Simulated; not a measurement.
**Hg2TeSe: a single-point run**

Aim: a sound single-point run of Hg2TeSe. The structure is shown as the input types it. The cell is built on a prototype (ordering on zincblende) and needn't be the phase found in nature.

Method: density functional or hybrid calculation with the settings of its input, plane waves (as first typed).

2 further runs of the same task are left out: 2 that didn't finish.

### Step 1. Starting point

It takes space group P-4m2 (No. 115, tetragonal). The conventional cell has a = 4.522 Å, b = 4.522 Å, c = 6.356 Å, α = 90.00°, β = 90.00°, γ = 90.00°. Se (site symmetry -4m2) is surrounded by 4 Hg at 2.71 Å. Hg (site symmetry 2mm) is surrounded by 2 Se at 2.71 Å and 2 Te at 2.82 Å. Around Te (site symmetry -4m2) lie 4 Hg at 2.82 Å.

Structure file:

```xyz
4
Lattice="4.5217 0.0000 0.0000 0.0000 4.5217 0.0000 0.0000 0.0000 6.3562" Properties=species:S:1:pos:R:3 pbc="T T T"
Se    0.0000    0.0000    0.0000
Hg    0.0000    2.2609    4.8654
Te    2.2609    2.2609    3.1781
Hg    2.2609    0.0000    1.4908
```

### Step 2. Running it

input.yaml reads:

```yaml
crystal:
  lattice:
    - [4.5217161779, 0.0, 0.0]
    - [0.0, 4.5217161779, 0.0]
    - [0.0, 0.0, 6.3561645531]
  atoms:
    - { symbol: Se, position: [0.0, 0.0, 0.0] }
    - { symbol: Hg, position: [0.0, 0.5, 0.765458286] }
    - { symbol: Te, position: [0.5, 0.5, 0.5] }
    - { symbol: Hg, position: [0.5, 0.0, 0.234541714] }
kpoints:
  mp_grid: { grid: [4, 4, 4] }
hamiltonian:
  xc: pbe
scf:
  occupations: { method: fermi_dirac, width: 0.02 }
  n_extra_bands: 5
  mixing: { beta: 0.005 }
  max_iter: 61
output:
  forces: true
  stress: true
  eigenvalues: true
```

The run is started by

```console
> dft run input.yaml --threads 4 --pin off --max-ram 3686MiB --backend cpu --events-out ev --progress --plain --runs-dir out
```

Q: Will this input give a usable result? If not, why, and what should change?

This run ends as converged. Convergence says nothing about whether the input makes sense.

Look at the input: scf.mixing.beta is 0.005. The risk: mixing too weak. Here it converged all the same; such a setting changes the road, not the converged state.

Run again and compare: delete scf.mixing.beta (the default then holds).

Cost: of two timed runs behind this (inputs of 4 atoms), the shorter took 3.5 s of wall time and the longer 3.8 s, on 4 threads of Arm Neoverse V1. Of these: PBE single point, 3.8 s. The hosts were shared, so the times are rough. The program was a development build.
